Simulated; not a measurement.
All numbers below come from DFT PBE, scalar-relativistic, plane waves, PAW. Settings: cutoff 420 eV, Γ-centred meshes spaced at most about 0.3 Å⁻¹, and about 0.25 Å⁻¹ or finer for metals (2π included), Gaussian smearing. No spin polarisation.

Temperature and zero-point effects are left out.

Two relaxed structures of Sc2BSb3:

1.

```
CELL_PARAMETERS angstrom
4.95891 -2.43622 0.00000
4.95891 2.43622 0.00000
-3.97185 0.00000 5.48497
ATOMIC_POSITIONS crystal
Sc 0.50850 0.50850 0.20504
Sc 0.38183 0.38183 0.64341
B 0.23717 0.23717 0.84134
Sb 0.98559 0.98559 0.45482
Sb 0.74113 0.74113 0.76510
Sb 0.14578 0.14578 0.09029
```

2.

```
CELL_PARAMETERS angstrom
3.35529 0.00000 0.00000
0.00000 3.85952 0.00000
0.00000 0.00000 10.60707
ATOMIC_POSITIONS crystal
Sc 0.50000 0.00000 0.95426
Sc 0.00000 0.00000 0.58405
B 0.50000 0.50000 0.63418
Sb 0.00000 0.50000 0.12030
Sb 0.00000 0.50000 0.79272
Sb 0.50000 0.50000 0.41448
```

Problem. Which form is favoured at zero pressure, and by what margin per atom?

Solution. Cell 2 is lower, by 27 meV/atom. Cell 1 has space group Cm (No. 8), 22.1 Å³/atom and no gap on its mesh; cell 2 has space group Pmm2 (No. 25), 22.9 Å³/atom and no gap. The shortest distance is 2.33 Å (B–Sb) in cell 1 and 2.33 Å (B–Sb) in cell 2. In cell 1, around Sc on its first site lie 1 B at 2.35 Å, 6 Sb at 3.05–3.20 Å, 1 Sc at 3.23 Å and 2 Sb at 3.55 Å; B has 2 Sb at 2.33–2.34 Å, 2 Sc at 2.35–2.47 Å and 2 Sb at 2.50 Å; around Sb on its first site lie 1 B at 2.33 Å, 5 Sc at 3.05–3.34 Å and 2 Sb at 3.24 Å; 3 more sites not described. In cell 2, around Sc on its first site lie 8 Sb at 3.08–3.10 Å and 2 Sc at 3.36 Å; around B lie 3 Sb at 2.33–2.38 Å and 4 Sc at 2.61 Å; around Sb on its first site lie 4 Sc at 3.10 Å, 5 Sb at 3.36–3.54 Å and 2 Sb at 3.86 Å; 3 more sites not described. Both come from invented guesses. The lowest form computed isn't among them: it has space group P3m1 (No. 156), 23.0 Å³/atom and lies 55 meV/atom below the best shown.

For metals, differences of a few meV/atom aren't resolved. Spin–orbit coupling, which can matter for Sb, is left out. Cells relaxed within their symmetry can be saddle points. Some types were kept out of the candidates beforehand, so the set may lack a known form.
